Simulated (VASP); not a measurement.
**LaBi in VASP: how settings move the r2SCAN single point**

Aim: see what changed inputs do to the r2SCAN single point of LaBi built on the rocksalt prototype.

Program: VASP 6.6.1. PAW datasets, plane waves. No spin polarisation and no zero-point or thermal motion.

## 1. The system as given

The cell comes from an earlier relaxation with r2SCAN in another program.

The symmetry is Fm-3m (No. 225, cubic); conventional cell a = 6.660 Å, 36.93 Å³ an atom. Near La stand 6 Bi at 3.33 Å; near Bi stand 6 La at 3.33 Å.

As a file:

```cif
data_structure
_symmetry_space_group_name_H-M 'P 1'
_symmetry_Int_Tables_number 1
_cell_length_a 4.7093
_cell_length_b 4.7093
_cell_length_c 4.7093
_cell_angle_alpha 60.000
_cell_angle_beta 60.000
_cell_angle_gamma 60.000
_cell_volume 73.85
loop_
_atom_site_label
_atom_site_type_symbol
_atom_site_fract_x
_atom_site_fract_y
_atom_site_fract_z
_atom_site_occupancy
La1 La 0.00000 0.00000 0.00000 1
Bi1 Bi 0.50000 0.50000 0.50000 1
```

## 2. The reference run

The input, INCAR:

```
ENCUT = 520.000000
SIGMA = 0.020000
EDIFF = 1.00e-07
ALGO = Normal
METAGGA = R2SCAN
PREC = Accurate
IBRION = -1
ISIF = 2
ISMEAR = -1
NBANDS = 20
NELM = 120
NSW = 0
LASPH = .TRUE.
LCHARG = .FALSE.
LWAVE = .FALSE.
LREAL = .FALSE.
```

The input, KPOINTS:

```
KPOINTS created by Atomic Simulation Environment
0
Gamma
6 6 6
0 0 0
```

The input, POSCAR:

```
La Bi
 1.0000000000000000
    -0.0000000000000000    3.3299842441066998    3.3299842441066998
     3.3299842441066998   -0.0000000000000000    3.3299842441066998
     3.3299842441066998    3.3299842441066998   -0.0000000000000000
 La  Bi
   1   1
Cartesian
  0.0000000000000000  0.0000000000000000  0.0000000000000000
  3.3299842441066994  3.3299842441066994  3.3299842441066994
```

A file KPOINTS_OPT adds named points for the levels; it doesn't enter the self-consistent loop.

Potentials: the recommended PBE PAW datasets, 26 valence electrons.

Command:

```bash
$ mpirun -np 1 vasp_std
```

## 3. Altered input 1

Changes to INCAR since step 2:

```diff
@@ -16 +16,3 @@
 LREAL = .FALSE.
+IMIX = 1
+AMIX = 0.4
```

KPOINTS is that of step 2.

POSCAR is that of step 2.

## 4. Altered input 2

The input, INCAR:

```
ENCUT = 520.000000
EDIFF = 1.00e-07
ALGO = Normal
METAGGA = R2SCAN
PREC = Accurate
IBRION = -1
ISIF = 2
NBANDS = 20
NELM = 120
NSW = 0
LASPH = .TRUE.
LCHARG = .FALSE.
LWAVE = .FALSE.
LREAL = .FALSE.
ISMEAR = 0
SIGMA = 0.2
```

KPOINTS is that of step 2.

POSCAR is that of step 2.

**Question.** What will these runs give? Wanted: for each run, changed; ending; energy change; pressure; electronic steps; usable.

**Answer**, as computed:

| run | changed | ending | energy change (meV/atom) | pressure (GPa) | gap on the mesh (eV; negative: overlap) | electronic steps | time | usable |
| --- | --- | --- | --- | --- | --- | --- | --- | --- |
| ref. | – | converged | 0 | -0.1 | -0.17 | 17 | 62 s | yes |
| 1 | IMIX = 1, AMIX = 0.4 | converged | 0.0 | -0.1 | -0.17 | 24 | 76 s | yes |
| 2 | ISMEAR = 0, SIGMA = 0.2 | converged | 0.2 | -0.1 | -0.17 | 17 | 54 s | yes |

**Reading.** Of 2 altered inputs, 2 gave usable results. Among the usable ones with comparable energies, «ISMEAR = 0, SIGMA = 0.2» moves the energy most, by 0.2 meV/atom.

Run times: 3 timed runs behind this (inputs of 2 atoms) took 54 to 76 s of wall time each, on one MPI rank of Intel Xeon 6975P-C. Among them: r2SCAN single point, 62 s. The hosts were shared with other jobs, which can slow a run.
